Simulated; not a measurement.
Theory: DFT PBE, scalar-relativistic, plane waves, PAW. All cells share a 420 eV cutoff and Γ-centred k meshes spaced about 0.3 Å⁻¹ or finer (0.25 for metals, 2π included). No spin polarisation.

Temperature and zero-point effects are left out.

Two forms of Ca₃As₂ were relaxed alike.

A.

```
CELL_PARAMETERS angstrom
3.74772 2.16375 6.45556
-3.74772 2.16375 6.45556
0.00000 -4.32750 6.45556
ATOMIC_POSITIONS crystal
Ca 0.25000 0.95947 0.54053
Ca 0.54053 0.25000 0.95947
Ca 0.95947 0.54053 0.25000
Ca 0.45947 0.75000 0.04053
Ca 0.75000 0.04053 0.45947
Ca 0.04053 0.45947 0.75000
As 0.35684 0.35684 0.35684
As 0.14316 0.14316 0.14316
As 0.64316 0.64316 0.64316
As 0.85684 0.85684 0.85684
```

B.

```
CELL_PARAMETERS angstrom
4.81005 0.00000 0.00000
-2.40503 4.16563 0.00000
0.00000 0.00000 7.16471
ATOMIC_POSITIONS crystal
Ca 0.00000 0.00000 0.00000
Ca 0.33333 0.66667 0.66048
Ca 0.66667 0.33333 0.33952
As 0.33333 0.66667 0.22715
As 0.66667 0.33333 0.77285
```

Question: Which form is favoured at zero pressure, and by what margin per atom?

Answer: B is lower, by 23 meV/atom. A has the anti-corundum type, space group R-3c (No. 167), 31.4 Å³/atom and a gap of 1.21 eV on its mesh; B has the anti-La2O3 (A sesquioxide) type, space group P-3m1 (No. 164), 28.7 Å³/atom and a gap of 1.26 eV. Counting As atoms around Ca (those within 1.25 times the shortest such distance or 1.15 times the sum of covalent radii; a slash parts the counts of unlike sites), A has Ca 4 and B has Ca 4/6. The denser one is the lower, and pressure would at first widen the difference. In A, Ca has 4 As at 2.91–3.00 Å; As is surrounded by 6 Ca at 2.91–3.00 Å. In B, Ca on a site of symmetry -3m has 6 As at 3.22 Å and 6 Ca at 3.69 Å; around Ca on a site of symmetry 3m lie 3 As at 2.89 Å, 1 As at 3.10 Å and 6 Ca at 3.61–3.69 Å; around As lie 3 Ca at 2.89 Å and 4 Ca at 3.10–3.22 Å. Both come from trial cells of a structure search.

Kohn–Sham gaps at this level usually fall short of measured ones. With atoms moved at random, A and B came back.

Wall-clock times, where recorded: PBE cell relaxation (2 runs, 5 to 10 atoms), 8.1 to 12 min each on one thread; PBE phonon run, 33 min on 3 threads. They ran on Intel Xeon at 2.5 GHz (Skylake/Cascade Lake). Launch command of the longest: `dft run input.yaml --threads 3 --pin off --max-ram 7680MiB --backend cpu --events-out ev --progress --plain --runs-dir out`. Each time covers all that its run computed. The hosts were shared, and the program was a development build.
